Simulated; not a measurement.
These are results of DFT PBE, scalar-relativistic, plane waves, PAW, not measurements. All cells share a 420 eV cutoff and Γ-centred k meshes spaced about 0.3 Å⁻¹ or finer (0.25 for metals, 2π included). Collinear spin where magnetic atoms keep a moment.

Temperature and zero-point effects are left out.

Compare these two cells of VPdCl4, each relaxed at this level.

A. (opposed, unequal moments up to 1.2 μB)

```
CELL_PARAMETERS angstrom
-2.78350 2.78350 5.79641
2.78350 -2.78350 5.79641
2.78350 2.78350 -5.79641
ATOMIC_POSITIONS crystal
V 0.00000 0.00000 0.00000
Pd 0.50000 0.50000 0.00000
Cl 0.66220 0.66220 0.54271
Cl 0.88051 0.33780 0.00000
Cl 0.11949 0.11949 0.45729
Cl 0.33780 0.88051 0.00000
```

B. (ferromagnetic moments up to 2.2 μB)

```
CELL_PARAMETERS angstrom
5.13968 0.00000 0.00000
0.00000 5.13968 0.00000
0.00000 0.00000 4.77837
ATOMIC_POSITIONS crystal
V 0.00000 0.00000 0.00000
Pd 0.50000 0.50000 0.00000
Cl 0.50000 0.50000 0.50000
Cl 0.00000 0.50000 0.00000
Cl 0.50000 0.00000 0.00000
Cl 0.00000 0.00000 0.50000
```

**Question.** Which is lower in energy, and by how much?

**Answer.** A is lower, by 158 meV/atom. A has space group I-42m (No. 121), 29.9 Å³/atom and no gap on its mesh; B has space group P4/mmm (No. 123), 21.0 Å³/atom and no gap. Counting Cl atoms around Pd and V (those within 1.25 times the shortest such distance or 1.15 times the sum of covalent radii), A has V 4, Pd 4 and B has V 6, Pd 6. Their magnetic states differ too, which can make part of the margin. Both come from trial cells of a structure search.

No dispersion correction is applied, so the spacing and binding between layers, chains or molecules are poorly described (I-42m), and this can change margins and order among such cells. No Hubbard U is applied to the 3d shell of V. The magnetic state reached may not be the lowest. In such compounds a missing gap is often an artefact of a semilocal functional without U, since the open shell pins the Fermi level. Cells relaxed within their symmetry can be saddle points. Some types were kept out of the candidates beforehand, so the set may lack a known form.

Time and hardware: of two of the runs behind this (PBE cell relaxation; inputs of 6 atoms), the shorter took 2.6 min of wall time and the longer 3.9 min, on one thread of Arm Neoverse V1. Launch command: `dft run input.yaml --threads 1 --pin off --max-ram 2560MiB --backend cpu --events-out ev --progress --plain --runs-dir out`. The hosts were shared with other jobs. The program was a development build.
